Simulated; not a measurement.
**BeCd2Te3, before and after**

This trial cell of BeCd2Te3 was written down by chemical analogy (Imm2, No. 44). Its size is a guess.

start.cif

```cif
data_structure
_symmetry_space_group_name_H-M 'Imm2'
_symmetry_Int_Tables_number 44
_cell_length_a 4.3900
_cell_length_b 13.1700
_cell_length_c 6.2100
_cell_angle_alpha 90.000
_cell_angle_beta 90.000
_cell_angle_gamma 90.000
_cell_volume 359.04
loop_
_atom_site_label
_atom_site_type_symbol
_atom_site_symmetry_multiplicity
_atom_site_Wyckoff_symbol
_atom_site_fract_x
_atom_site_fract_y
_atom_site_fract_z
_atom_site_occupancy
Be1 Be 2 a 0.00000 0.00000 0.00000 1
Cd1 Cd 4 d 0.50000 0.16670 0.50000 1
Te1 Te 4 d 0.50000 0.33330 0.75000 1
Te2 Te 2 b 0.50000 0.00000 0.75000 1
```

These are results of DFT PBE, scalar-relativistic, plane waves, PAW, not measurements. Cutoff 420 eV, Gaussian smearing, Γ-centred meshes. Cell and atoms relax first on a coarse mesh, the cell is then made exact in the group found at 0.06 to 0.08 Å, and last on a converged mesh; the steps can't lower the symmetry of their start. No spin polarisation.

end.cif

```cif
data_structure
_symmetry_space_group_name_H-M 'Imm2'
_symmetry_Int_Tables_number 44
_cell_length_a 4.4010
_cell_length_b 13.2938
_cell_length_c 6.3795
_cell_angle_alpha 90.000
_cell_angle_beta 90.000
_cell_angle_gamma 90.000
_cell_volume 373.24
loop_
_atom_site_label
_atom_site_type_symbol
_atom_site_symmetry_multiplicity
_atom_site_Wyckoff_symbol
_atom_site_fract_x
_atom_site_fract_y
_atom_site_fract_z
_atom_site_occupancy
Be1 Be 2 a 0.00000 0.00000 0.00391 1
Cd1 Cd 4 d 0.50000 0.16035 0.50222 1
Te1 Te 4 d 0.50000 0.34834 0.72116 1
Te2 Te 2 b 0.50000 0.00000 0.79933 1
```

The symmetry stays Imm2 (No. 44). The volume per atom grows by 4.0 %, from 29.9 to 31.1 Å³. The shortest distance goes from 2.69 Å (Be–Te and Cd–Te) to 2.45 Å (Be–Te).

```yaml
Volume_per_atom: 31.10 Å³
Density: 5.49 g/cm³
Energy_over_the_elements: −0.395 eV/atom
Gap_on_the_8×8×8_mesh_of_the_6-atom_cell: 1.13 eV
```

Energies over the elements count from the elements' standard structures at the same level, with no fitted energy shifts.

The last run used Gaussian smearing of 0.02 eV. These runs have no spin–orbit coupling, which can matter for Te. The reference form of Te is held partly by dispersion forces, which this level lacks. A later test with randomly moved atoms came back to the same energy, though modes that don't fit the test's cell weren't probed. Another cell of the same search, in Cmc2_1, lies 14 meV/atom lower, so this cell isn't the stable form at this level.

Run times: 3 of the runs behind this (PBE cell relaxation; inputs of 6 to 12 atoms) took 69 s to 3.2 min of wall time each, on one thread of Intel Xeon 6975P-C (Granite Rapids). Launch command: `dft run input.yaml --threads 1 --pin off --max-ram 2560MiB --backend cpu --events-out ev --progress --plain --runs-dir out`. The hosts were shared, so the times are rough. The program was a development build.
